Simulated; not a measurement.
input.yaml

```yaml
crystal:
  lattice:
    - [2.7668411669, 0.0, 0.0]
    - [-1.3834205835, 2.3961547388, 0.0]
    - [0.0, 0.0, 4.7569169079]
  atoms:
    - { symbol: Pt, position: [0.3333333333, 0.6666666667, 0.25] }
    - { symbol: Pt, position: [0.6666666667, 0.3333333333, 0.75] }
hamiltonian:
  xc: pbe
  pseudopotentials:
    kind: paw
    paw:
      Pt: "pseudopotentials/Pt.paw"
basis:
  ecutwfc: 420
  fft_grid_basis: typed
kpoints:
  mp_grid: { grid: [21, 21, 11], shift: [0, 0, 0] }
magnetization:
  spin_polarized: false
scf:
  occupations: { method: fermi_dirac, width: 0.1 }
```

Terminal output

```
Engine: dft, x86_64-unknown-linux-gnu
Pseudopotentials: kind: paw
Pseudopotential: Pt, paw, valence charge 18, recommended cutoff 420 eV (normal) 
Functional definition: PBE
  parameter kappa = 0.804
  parameter beta = 0.06672455060314922
  exchange = pbe_x(kappa = kappa, mu = beta*pi^2/3)
  correlation = pbe_c(beta = beta)
Crystal: 2 atoms, lattice volume = 31.537 Å³
Basis set: ecut = 420 eV, 603 PW (Γ)
Bands: 22, of which v1, the nominal top of the filled ones, is band 18 counted from 1 (17 counted from 0)
Symmetry: 24 space group operations
Space group: P63/mmc (ITA 194), of the structure as read, at distance tolerance 3.2e-5 Å
k-points: 288 of 4851
Non-local potential: Pt, projectors of the file, l = 0: 3, l = 1: 2, l = 2: 2, l = 3: 1
PAW form: soft (Blöchl's): semilocal exchange-correlation on the pseudo side does not see the compensation charge
PAW one-centre angular grid: Pt, 590 points (default); XC on 64 Gauss nodes
Initial density: superposition of atomic densities (neutral atoms: chi_scale 0, normalization atom), corrected by the library's trained network
Initial wavefunctions: pseudopotential atomic-orbital guess
Functional: x = pbe(κ = 0.804, μ = 0.2195149727645171), c = pbe(β = 0.06672455060314922)
SCF iter   1: F=—  HF=-25045.971930 eV  |F-HF|=—  |Δ(HF+E_count)|=         —  Δρ=5.34e-3  dr2=2.71e-3  ethr=1.77e-3  ⟨swp⟩=4.9  Hψ=24169  notcnv=0
SCF iter   2: F=—  HF=-25045.974591 eV  |F-HF|=—  |Δ(HF+E_count)|=   2.66e-3  Δρ=2.78e-3  dr2=7.47e-4  ethr=7.53e-6  ⟨swp⟩=2.1  Hψ=11355  notcnv=0
SCF iter   3: F=—  HF=-25045.975185 eV  |F-HF|=—  |Δ(HF+E_count)|=   5.94e-4  Δρ=3.90e-4  dr2=1.89e-5  ethr=2.08e-6  ⟨swp⟩=2.0  Hψ=8659  notcnv=0
SCF iter   4: F=—  HF=-25045.975206 eV  |F-HF|=—  |Δ(HF+E_count)|=   2.10e-5  Δρ=6.48e-5  dr2=9.55e-7  ethr=5.25e-8  ⟨swp⟩=2.1  Hψ=8934  notcnv=0
iter 5 did not close the SCF: its close was put off for the readings that it lacked (scf_convergence_deferred on its scf_iter line)
SCF iter   5: F=-25045.975206 eV  HF=-25045.975206 eV  |F-HF|=9.34e-9  |Δ(HF+E_count)|=   2.07e-7  Δρ=1.85e-5  dr2=9.53e-8  ethr=2.65e-9  ⟨swp⟩=2.1  Hψ=8763  notcnv=0
SCF iter   6: F=-25045.975206 eV  HF=-25045.975206 eV  |F-HF|=2.69e-10  |Δ(HF+E_count)|=  8.95e-10  Δρ=2.98e-6  dr2=1.77e-9  ethr=2.65e-10  ⟨swp⟩=1.0  Hψ=16708  notcnv=0
SCF 1 converged in 6 iterations: F = -25045.975206 eV  dr2 = 1.77e-9
SCF converged after 6 iterations
Free energy (F): -25045.975206 eV
Harris-Foulkes:  -25045.975206 eV  (|F-HF|=2.69e-10)
Internal energy: -25045.858354 eV  (E = F + TS)
E sigma→0 (E₀):  -25045.916780 eV
Entropy (-TS):   -0.116852 eV (-58.426 meV/atom)
Fermi energy:    22.035259 eV
--- Per-component energies (eV) ---
  E_band       = -297.535464
  E_kinetic    = 1273.922418
  E_local      = -3044.838975  (includes V_loc(G=0)·N_el)
  E_nonlocal   = 399.818080
  E_hartree    = 1127.596627
  E_xc         = -523.028435
  E_vxc        = -604.963734  (∫ρ·V_xc dr)
  E_paw        = -18907.860291  (= ΣΔE_a)
  E_vpaw       = -576.665247  (= ΣTr[D̂ρ^β])
  E_aug_tail   = 0.000415  (compensation charges beyond the density's cutoff)
  E_ewald      = -5371.468194
  E_smearing   = -0.116852  (= −TS)
  E_closure    = 0.000000  (closes the sum)
  Σ components = -25045.975206   (vs F -25045.975206, Δ=0.00e0)
```

Timing: the run behind this (2 atoms in its input) took 11 s on one thread (processor not recorded). The program was a development build.
